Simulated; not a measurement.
A 15-atom cell of La5ScO9 built on the B-type structure (relaxed group Cm), relaxed with r2SCAN. Space group Cm (No. 8), monoclinic; conventional cell a = 13.624 Å, b = 3.830 Å, c = 9.636 Å, β = 94.8°, 16.70 Å³ an atom. Sc has 5 O at 1.98–2.21 Å; La has 6 O at 2.27–2.66 Å; La has 7 O at 2.38–2.78 Å; La has 7 O at 2.41–2.53 Å; La has 7 O at 2.30–2.66 Å; La has 6 O at 2.34–2.52 Å; O has 4 La at 2.27–2.53 Å; O has 4 La at 2.41–2.52 Å (further sites aren't listed).

```
CELL_PARAMETERS angstrom
6.80681 -1.91512 0.26082
6.80681 1.91512 0.26082
-1.17064 0.00000 9.56508
ATOMIC_POSITIONS crystal
Sc 0.40504 0.40504 0.40044
La 0.67234 0.67234 0.56505
La 0.97969 0.97969 0.12127
La 0.26786 0.26786 0.89385
La 0.71034 0.71034 0.21960
La 0.97224 0.97224 0.74584
O 0.80028 0.80028 0.73190
O 0.15282 0.15282 0.08505
O 0.13992 0.13992 0.70119
O 0.48373 0.48373 0.58283
O 0.52490 0.52490 0.26516
O 0.45440 0.45440 0.91177
O 0.81051 0.81051 0.03830
O 0.88261 0.88261 0.32774
O 0.24332 0.24332 0.41001
```

3 runs of a PAW code on this cell differ in the functional (and in the settings that go with it). Levels are in eV from each run's valence top; v1 is the last filled band, c1 the first empty one.

Run A, mean stress -1.0 GPa (compression positive):
```
point     v5     v3     v1    c1    c2    c3
    Γ  -0.51  -0.31  -0.14  6.12  6.16  6.43
    C  -0.44  -0.35  -0.03  6.16  6.76  7.03
   Y₂  -0.58  -0.39  -0.08  5.85  6.60  7.04
   M₂  -0.51  -0.45  -0.11  6.05  6.37  7.29
    D  -0.43  -0.37  -0.03  6.22  6.90  7.07
    A  -0.54  -0.32  -0.12  6.15  6.42  6.88
```

Run B, mean stress -1.0 GPa (compression positive):
```
point     v5     v3     v1    c1    c2    c3
    Γ  -0.51  -0.31  -0.14  5.37  5.42  5.68
    C  -0.44  -0.35  -0.03  5.41  6.00  6.27
   Y₂  -0.58  -0.39  -0.08  5.10  5.84  6.30
   M₂  -0.51  -0.45  -0.11  5.30  5.61  6.53
    D  -0.43  -0.37  -0.03  5.47  6.14  6.31
    A  -0.54  -0.32  -0.12  5.40  5.66  6.13
```

Run C, mean stress 0.0 GPa (compression positive):
```
point     v5     v3     v1    c1    c2    c3
    Γ  -0.50  -0.32  -0.16  4.27  4.38  4.59
    C  -0.42  -0.35  -0.01  4.30  4.83  5.00
   Y₂  -0.56  -0.39  -0.09  4.07  4.69  5.02
   M₂  -0.49  -0.46  -0.12  4.26  4.51  5.03
    D  -0.41  -0.35  -0.02  4.35  4.93  5.02
    A  -0.53  -0.33  -0.13  4.32  4.53  4.85
```

Q: Match the runs to r2SCAN, HSE06, PBE0.

A: A is PBE0, B is HSE06, C is r2SCAN. In order of the gap: r2SCAN 4.07, HSE06 5.10, PBE0 5.85 eV. The stress vanishes for r2SCAN, which relaxed the cell.

(Calculated; spin-unpolarised; the phase may be known or hypothetical.)

Spin-orbit coupling is left out.

The program warns that its thresholds are loose for a hybrid's stress.

The meshes of the hybrids are coarse, so their gaps aren't converged to the digits shown.

Wall time of the runs with 15 atoms in the input: r2SCAN single point, 17 s; PBE band structure, 29 s; r2SCAN relaxation, 93 s; PBE0 single point, 2.2 min; HSE06 single point, 2.3 min; PBE relaxation, 3.9 min. They ran on one NVIDIA H100 GPU, with 2 threads of AMD EPYC 7R13 (Zen 3). This isn't a like-for-like benchmark. The hosts were shared with other jobs. The program was a development build.
